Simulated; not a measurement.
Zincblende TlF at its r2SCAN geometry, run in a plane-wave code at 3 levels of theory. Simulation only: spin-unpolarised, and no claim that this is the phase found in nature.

The LDA input:
```yaml
crystal:
  lattice:
    - [0.0, 3.0128932567, 3.0128932567]
    - [3.0128932567, 0.0, 3.0128932567]
    - [3.0128932567, 3.0128932567, 0.0]
  atoms:
    - { symbol: Tl, position: [0.0, 0.0, 0.0] }
    - { symbol: F, position: [0.25, 0.25, 0.25] }
kpoints:
  mp_grid: { grid: [8, 8, 8] }
  band_path:
    path:
      - [0.0, 0.0, 0.0]
      - [-0.5, -0.5, 0.0]
      - [-0.375, -0.375, 0.25]
      - [-0.375, 0.0, 0.375]
      - [0.0, 0.0, 0.5]
      - [-0.5, -0.25, 0.25]
      - [0.0, 0.5, 0.5]
    npoints: 1
hamiltonian:
  xc: lda
scf:
  occupations: { method: fixed }
  n_extra_bands: 4
output:
  forces: true
  stress: true
  eigenvalues: true
  write_density: true
  write_potential: true
  elf: true
  volumetric_format: npy
```

Main results, then, where recorded, the levels near the gap in eV from the Fermi energy (columns number the bands from 0), one row a point of the path (Γ, X, U, K, L, W, X):
```
Crystal: 2 atoms, lattice volume = 54.699 Å³
Symmetry: 24 space group operations
Space group: F-43m (ITA 216)
```
```
Basis set: ecut = 420 eV, 1067 PW (Γ)
k-points: 29 of 512 (time reversal used)
SCF converged after 6 iterations
Free energy (F): -11940.514528 eV
Fermi energy:    2.638876 eV
--- Stress (GPa, compression-positive) ---
       -2.260411       0.000000       0.000000
        0.000000      -2.260411       0.000000
        0.000000       0.000000      -2.260411
  P = ⅓ Tr σ = -2.2604 GPa (-22.604 kbar)
```
```tsv
band_6	band_7	band_8	band_9	band_10	band_11	band_12
-4.012	-2.191	-2.191	-2.191	7.574	7.574	7.574
-4.444	-2.682	-2.682	0.000	2.886	6.686	6.686
-4.429	-2.849	-2.580	-0.075	3.613	4.997	6.905
-4.429	-2.849	-2.580	-0.075	3.613	4.997	6.905
-4.534	-2.378	-2.378	-0.925	3.138	7.396	7.396
-4.417	-2.765	-2.748	-0.003	3.988	4.937	5.833
-4.444	-2.682	-2.682	0.000	2.886	6.686	6.686
```

LDA gives a direct gap of 2.89 eV at X.

Question: In the first input these blocks are replaced (the band path and keys that only write files left aside):
```yaml
kpoints:
  mp_grid: { grid: [6, 6, 6] }
hamiltonian:
  xc: hse06
```
What comes out?

Answer:
```
Basis set: ecut = 420 eV, 1067 PW (Γ)
k-points: 16 of 216 (time reversal used)
Exchange kernel: α = 0.2500, screened, ω = 0.2079 Å⁻¹, Wigner–Seitz truncation, v(0) = 1046.8201 eV·Å³, q-mesh 6×6×6
hybrid outer 1: dexx = +6.406e-3 eV, tail = 1.26e-5 eV
hybrid outer 2: dexx = +2.092e-7 eV, tail = 2.16e-8 eV, Δε = 1.91e-3 eV
hybrid SCF converged: 2 outer / 9 inner (+2 warm-up)
Free energy (F): -12256.196157 eV
Fermi energy:    2.413648 eV
--- Stress (GPa, compression-positive) ---
        1.251089       0.000000       0.000000
        0.000000       1.251089       0.000000
        0.000000       0.000000       1.251089
  P = ⅓ Tr σ = 1.2511 GPa (12.511 kbar)
```
```tsv
band_6	band_7	band_8	band_9	band_10	band_11	band_12
-3.947	-2.945	-2.945	-2.945	8.917	8.917	8.917
-4.911	-3.409	-3.409	0.000	3.933	7.957	7.957
-4.889	-3.552	-3.314	-0.082	4.667	6.152	8.191
-4.889	-3.552	-3.314	-0.082	4.667	6.152	8.191
-4.981	-3.124	-3.124	-0.933	4.135	8.716	8.716
-4.878	-3.470	-3.469	-0.007	5.030	6.125	7.032
-4.911	-3.409	-3.409	0.000	3.933	7.957	7.957
```
With HSE06 the gap is 3.93 eV and direct, at X. At this geometry HSE06 finds +1.3 GPa, compression counted positive: its own equilibrium volume is larger. (The program warns that its thresholds are loose for a hybrid's stress.)

r2SCAN0. Against the first input these blocks differ (the band path and keys that only write files left aside):
```yaml
kpoints:
  mp_grid: { grid: [6, 6, 6] }
hamiltonian:
  xc: r2scan0
```

```
Basis set: ecut = 500 eV, 1411 PW (Γ)
k-points: 16 of 216 (time reversal used)
hybrid outer 1: dexx = +5.824e-3 eV, tail = 7.63e-6 eV
hybrid outer 2: dexx = +1.300e-7 eV, tail = 2.82e-8 eV, Δε = 1.33e-3 eV
hybrid SCF converged: 2 outer / 9 inner (+4 warm-up)
Free energy (F): -12265.748693 eV
Fermi energy:    1.767743 eV
--- Stress (GPa, compression-positive) ---
        0.132652       0.000000       0.000000
        0.000000       0.132652       0.000000
        0.000000       0.000000       0.132652
  P = ⅓ Tr σ = 0.1327 GPa (1.327 kbar)
```
```tsv
band_6	band_7	band_8	band_9	band_10	band_11	band_12
-3.992	-3.087	-3.087	-3.087	9.999	9.999	9.999
-5.018	-3.545	-3.545	0.000	4.839	8.982	8.982
-4.994	-3.689	-3.452	-0.084	5.577	7.079	9.230
-4.994	-3.689	-3.452	-0.084	5.577	7.079	9.230
-5.090	-3.264	-3.264	-0.942	4.987	9.787	9.787
-4.983	-3.608	-3.606	-0.010	5.927	7.146	7.923
-5.018	-3.545	-3.545	0.000	4.839	8.982	8.982
```

With r2SCAN0 the gap is 4.84 eV and direct, at X. The mean stress, +0.1 GPa, is small, and the program warns that its thresholds are loose for a hybrid's stress.

The hybrids run on coarser meshes, which limits their stresses and small splittings of levels.

Totals of different functionals can't be compared.

Spin-orbit coupling is left out; in compounds of Pb, Bi, Tl or Hg it can lower a gap by up to about 1 eV, split its edges or invert the bands.

The meshes of the hybrids are coarse, so their gaps aren't converged to the digits shown.

Timing: 6 timed runs behind this (inputs of 2 atoms) took 1.2 to 60 s of wall time each (median 13 s), on 2 threads of Arm Neoverse V2. For example: LDA single point, 1.2 s; r2SCAN relaxation, 6 s; HSE06 single point, 43 s; r2SCAN0 single point, 60 s. Launch command: `dft run input.yaml --threads 2 --pin off --max-ram 2211MiB --backend cpu --events-out ev --progress --plain --runs-dir out`. This isn't a like-for-like benchmark. The hosts were shared, and the program was a development build.
